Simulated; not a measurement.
The calculation used DFT PBE, scalar-relativistic, plane waves, PAW. All cells share a 420 eV cutoff and Γ-centred k meshes spaced about 0.3 Å⁻¹ or finer (0.25 for metals, 2π included). No spin polarisation in the final relaxations.

All energies are static (0 K, no zero-point motion). All come from trial cells, and lower structures may exist.

Question: Which of these relaxed structures of Cd2ReGe2Se is the lowest in energy?
A.

```cif
data_structure
_symmetry_space_group_name_H-M 'P4mm'
_symmetry_Int_Tables_number 99
_cell_length_a 4.2361
_cell_length_b 4.2361
_cell_length_c 7.2113
_cell_angle_alpha 90.000
_cell_angle_beta 90.000
_cell_angle_gamma 90.000
_cell_volume 129.40
loop_
_atom_site_label
_atom_site_type_symbol
_atom_site_symmetry_multiplicity
_atom_site_Wyckoff_symbol
_atom_site_fract_x
_atom_site_fract_y
_atom_site_fract_z
_atom_site_occupancy
Cd1 Cd 1 b 0.50000 0.50000 0.64620 1
Cd2 Cd 1 a 0.00000 0.00000 0.40977 1
Re1 Re 1 a 0.00000 0.00000 0.79203 1
Ge1 Ge 2 c 0.50000 0.00000 0.96520 1
Se1 Se 1 b 0.50000 0.50000 0.22159 1
```

B.

```cif
data_structure
_symmetry_space_group_name_H-M 'P-6m2'
_symmetry_Int_Tables_number 187
_cell_length_a 3.9933
_cell_length_b 3.9933
_cell_length_c 9.2671
_cell_angle_alpha 90.000
_cell_angle_beta 90.000
_cell_angle_gamma 120.000
_cell_volume 127.98
loop_
_atom_site_label
_atom_site_type_symbol
_atom_site_symmetry_multiplicity
_atom_site_Wyckoff_symbol
_atom_site_fract_x
_atom_site_fract_y
_atom_site_fract_z
_atom_site_occupancy
Cd1 Cd 2 g 0.00000 0.00000 0.68085 1
Re1 Re 1 a 0.00000 0.00000 0.00000 1
Ge1 Ge 2 h 0.33333 0.66667 0.86775 1
Se1 Se 1 f 0.66667 0.33333 0.50000 1
```

C.

```cif
data_structure
_symmetry_space_group_name_H-M 'P-6m2'
_symmetry_Int_Tables_number 187
_cell_length_a 3.9618
_cell_length_b 3.9618
_cell_length_c 9.5332
_cell_angle_alpha 90.000
_cell_angle_beta 90.000
_cell_angle_gamma 120.000
_cell_volume 129.58
loop_
_atom_site_label
_atom_site_type_symbol
_atom_site_symmetry_multiplicity
_atom_site_Wyckoff_symbol
_atom_site_fract_x
_atom_site_fract_y
_atom_site_fract_z
_atom_site_occupancy
Cd1 Cd 2 g 0.00000 0.00000 0.31612 1
Re1 Re 1 a 0.00000 0.00000 0.00000 1
Ge1 Ge 2 h 0.33333 0.66667 0.12911 1
Se1 Se 1 d 0.33333 0.66667 0.50000 1
```

Answer: B. It has space group P-6m2 (No. 187); the next, C, with space group P-6m2 (No. 187), lies 43 meV/atom higher. Counting Ge or Se atoms around Cd and Re (for each partner element, those within 1.25 times its shortest distance or 1.15 times the sum of covalent radii, where it is the nearest in units of that sum or under 1.3), the lowest and the next both have Cd 6, Re 6. The lowest and the next both hold Ge–Ge pairs. Even the lowest lies +0.10 eV/atom against the elements.

Spin–orbit coupling, which can matter for Re, is left out. Cells relaxed within their symmetry can be saddle points. Some candidate types were left out of the draw beforehand, so a known form may be missing.

Time and hardware: 6 of the runs behind this (PBE cell relaxation; inputs of 6 atoms) needed 2.1 to 5 min of wall time each (median 3.7 min), on one thread of Arm Neoverse V1. Launch command: `dft run input.yaml --threads 1 --pin off --max-ram 2560MiB --backend cpu --events-out ev --progress --plain --runs-dir out`. The hosts were shared with other jobs. The program was a development build.
